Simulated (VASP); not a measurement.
Write the native input for VASP 6.6.1 that does the following.

```yaml
Task: relaxation of cell and atoms
Functional: PBE
Potentials_or_basis: VASP PAW PBE potentials, release 64 (Mg, Se)
Cutoff: 520 eV
k_mesh: 7 × 7 × 2
Occupations: gaussian, width 0.03 eV
Spin: no spin polarisation
Further_INCAR_settings: ALGO = Normal; EDIFF = 1e-07; IBRION = 2; POTIM = 0.3; EDIFFG = -0.005; NSW = 60; ISIF = 3
```

The structure of MgSe lies in POSCAR:

```
MgSe                                    
1.0
    3.8836619478      0.0000000000      0.0000000000
   -1.9418309739      3.3633499050      0.0000000000
    0.0000000000      0.0000000000     12.7967429020
  Mg              Se            
     4     4
Direct
     0.6666666699999979    0.3333333300000021    0.6239034107833977
     0.3333333300000021    0.6666666699999979    0.3760965892166022
     0.3333333300000021    0.6666666699999979    0.1239034107833978
     0.6666666699999979    0.3333333300000021    0.8760965892166023
     0.3333333300000021    0.6666666699999979    0.7500000000000000
     0.6666666699999979    0.3333333300000021    0.2500000000000000
     0.0000000000000000    1.0000000000000000    0.0000000000000000
     0.0000000000000000    1.0000000000000000    0.5000000000000000
```

The cell was built by a generator and needn't be a form met in nature.

These files were run (other wordings do the same):

INCAR

```
PREC = Accurate
ENCUT = 520
EDIFF = 1E-7
ISMEAR = 0
SIGMA = 0.03
LREAL = F
LASPH = T
NELM = 120
ALGO = Normal
ISIF = 3
LWAVE = F
LCHARG = F
GGA = PE
IBRION = 2
NSW = 60
EDIFFG = -0.005
POTIM = 0.3
KPAR = 2
```

KPOINTS

```
regular mesh
0
Gamma
  7 7 2
```

Potentials or basis: VASP PAW PBE potentials, release 64 (Mg, Se).

Launch:

```sh
$ cat potpaw_PBE.64/Mg/POTCAR potpaw_PBE.64/Se/POTCAR > POTCAR
$ mpirun -np 2 vasp_std > vasp.out
```

It gave:

```
Pressure after relaxing : 0.0 GPa
Band gap on the k mesh  : 2.30 eV, indirect (least direct gap 2.32 eV)
```

Caveat: the relaxation stopped at its first step, so nothing moved; an odd mesh through Γ misses points on the zone boundary, where band edges often lie.

It took 28 s on 2 MPI ranks on Intel(R) Xeon(R) 6975P-C (Granite Rapids) (shared host), peak memory 0.27 GiB a rank.
